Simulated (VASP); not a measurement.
Set up this calculation in VASP 6.6.1, as the native input.

| Quantity | Value |
| --- | --- |
| Task | relaxation of cell and atoms |
| Functional | PBE |
| Potentials or basis | VASP PAW PBE potentials, release 64 (Zr_sv, H) |
| Cutoff | 520 eV |
| k mesh | 8 × 8 × 8 |
| Occupations | gaussian, width 0.15 eV |
| Spin | no spin polarisation |
| Further INCAR settings | PREC = Normal; ALGO = Fast; EDIFF = 0.0001; IBRION = 2; EDIFFG = -0.08; NSW = 24; ISIF = 3 |

The structure of ZrH lies in POSCAR:

```
ZrH
1.0
    0.0000000000      2.2700000000      2.2700000000
    2.2700000000      0.0000000000      2.2700000000
    2.2700000000      2.2700000000      0.0000000000
Zr H
1 1
Direct
    0.0000000000      0.0000000000      0.0000000000
    0.7500000000      0.7500000000      0.7500000000
```

The cell was built by a generator and needn't be a form met in nature.

One way to write it, as run:

INCAR

```
SYSTEM = ZrH
  ALGO = Fast
  EDIFF = 1E-4
  EDIFFG = -0.08
  ENCUT = 520
  GGA = PE
  IBRION = 2
  ISIF = 3
  ISMEAR = 0
  LASPH = .True.
  LCHARG = .False.
  LREAL = .False.
  LWAVE = .False.
  NELM = 60
  NSW = 24
  PREC = Normal
  SIGMA = 0.15
```

KPOINTS

```
k-points
0
Gamma
  8 8 8
  0 0 0
```

Potentials or basis: VASP PAW PBE potentials, release 64 (Zr_sv, H).

Command:

```console
$ cat potpaw_PBE.64/Zr_sv/POTCAR potpaw_PBE.64/H/POTCAR > POTCAR
$ mpirun -np 1 vasp_std > vasp.out
```

Results of the run:

```
Relaxed volume                         : 13.44 Å³/atom
Relaxed cell                           : a = 3.363 Å, b = 3.363 Å, c = 3.363 Å, α = 60.00°, β = 60.00°, γ = 60.00°
Space group after relaxing (to 0.05 Å) : F-43m (No. 216)
Energy gained by relaxing              : 101.2 meV/atom
Ionic steps                            : 3
Pressure after relaxing                : -0.4 GPa
Band gap on the k mesh                 : none (metal or under the smearing width)
```

Run time: 7.3 s on 1 thread of Intel(R) Xeon(R) 6975P-C (Granite Rapids), on a shared host, peak memory 0.12 GiB.
